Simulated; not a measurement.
Single points with PBEsol, PAW, spin-restricted, at the geometries given.

Task: Rank them by the largest positive Bader charge, smallest first.
A.
Sr2TaInS6 (420 eV, 6×6×6 mesh on the cell that ran, as a rule the primitive one, fermi-dirac 0.1 eV)
Space group Fm-3m (No. 225). a = 9.448 Å, b = 9.448 Å, c = 9.448 Å, α = 90.00°, β = 90.00°, γ = 90.00°
```json
{"atom": "Sr", "site": "8c", "symmetry": "-43m", "x": "0.2500", "y": "0.7500", "z": "0.7500"}
{"atom": "In", "site": "4a", "symmetry": "m-3m", "x": "0.0000", "y": "0.0000", "z": "0.0000"}
{"atom": "Ta", "site": "4b", "symmetry": "m-3m", "x": "0.5000", "y": "0.0000", "z": "0.0000"}
{"atom": "S", "site": "24e", "symmetry": "4m.m", "x": "0.2549", "y": "0.0000", "z": "0.0000"}
```
B.
LiYAs4 (420 eV, 7×7×4 mesh on the cell that ran, as a rule the primitive one, methfessel-paxton 0.0262 eV)
```
As Y Li
1.0
     4.53927    0.00000    0.00000
    -2.26963    3.93112    0.00000
     0.00000    0.00000    7.22573
As Y Li
4 1 1
Direct
  0.66670 0.33330 0.22249
  0.66660 0.33330 0.77751
  0.33330 0.66670 0.30839
  0.33340 0.66670 0.69161
  0.00000 0.00000 0.00000
  0.00000 0.00000 0.50000
```
C.
AgBr3 (420 eV, 6×6×5 mesh on the cell that ran, as a rule the primitive one, fermi-dirac 0.0134 eV)
Space group C2/m (No. 12). a = 6.962 Å, b = 12.018 Å, c = 6.465 Å, α = 90.00°, β = 110.85°, γ = 90.00°
| atom | site | symmetry | x | y | z |
| --- | --- | --- | --- | --- | --- |
| Ag | 4g | 2 | 0.5000 | 0.6662 | 0.0000 |
| Br | 4i | m | 0.2199 | 0.0000 | 0.2475 |
| Br | 8j | 1 | 0.2411 | 0.1776 | 0.7537 |

Result: C (+0.61 e), B (+1.57 e), A (+2.05 e).

Origins: AgBr3, a known structure type with other elements, at an estimated volume; LiYAs4, a known structure type with other elements, at an estimated volume; Sr2TaInS6, a known structure type with other elements, at an estimated volume. Caveats for one or more cells: many states at the Fermi level without spin polarisation, so a magnetic state may lie lower.

Cost: 3 timed runs behind this (inputs of 6 to 10 atoms) took 41 to 84 s of wall time each, on one thread (processor not recorded). The program was a development build.
